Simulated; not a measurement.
**ZrTl3, a known structure type with other elements, at an estimated volume**

```
CELL_PARAMETERS angstrom
4.55068 0.07297 0.06100
0.07297 4.50905 -0.06090
0.06100 -0.06090 4.31724
ATOMIC_POSITIONS crystal
Zr 0.99776 0.97090 0.99960
Tl 0.00662 0.50596 0.49205
Tl 0.49508 0.01351 0.50685
Tl 0.51170 0.52791 0.96409
```

Single point with r2SCAN, no spin polarisation. Cutoff 500 eV, PAW datasets, 4×4×4 (shifted by 0, 0, 0.5 steps) k mesh, fermi-dirac filling (width 0.1 eV).

**Question.** Which element gives electrons and which takes them?

**Answer.** Bader charges in e: Zr +1.32, Tl -0.47 to -0.40. In the mean Zr gives up most and Tl takes most.

**Question.** What is the formation energy?

**Answer.** 0.15 eV an atom against the elements' usual phases (free molecules for gases, crystals otherwise, with no correction for O₂ or N₂), so at this geometry it isn't bound against them. Relaxing would lower it.

**Question.** Where is the largest force?

**Answer.** The largest is on Tl4: 1.30 eV/Å, components (-0.17, -0.86, 0.96). It makes 169° with the line to a nearest neighbour, Tl3 at 2.99 Å, pointing away from it.

**Question.** What does the stress say?

**Answer.** The pressure is 9.7 GPa (compression positive), so with the atoms held at these fractions the cell would first expand; the forces are large, so a full relaxation may end otherwise. The principal stresses 8.1, 10.0, 11.1 GPa differ, so its shape would change too.

**Question.** What do density and ELF say about some of the short contacts?

**Answer.** Tl–Tl at 2.99 Å: least valence density 0.24 e/Å³ and ELF 0.23 there. Zr–Tl at 2.99 Å: least valence density 0.24 e/Å³ and ELF 0.26 there. These are pseudo-fields; inside the PAW spheres they differ from the all-electron ones.

**Question.** What happens at the Fermi level?

**Answer.** It is a metal, with about 1.8 states/eV a cell as the mean within 0.25 eV of the Fermi level, mostly Zr d (49 %) and Tl p (35 %).

Origin: a known structure type with other elements, at an estimated volume, so it need not be a known compound. Caveats: the k mesh is coarse if the cell is a metal.

Run time: the run behind this (4 atoms in its input) took 53 s of wall time on one thread (processor not recorded). The program was a development build.
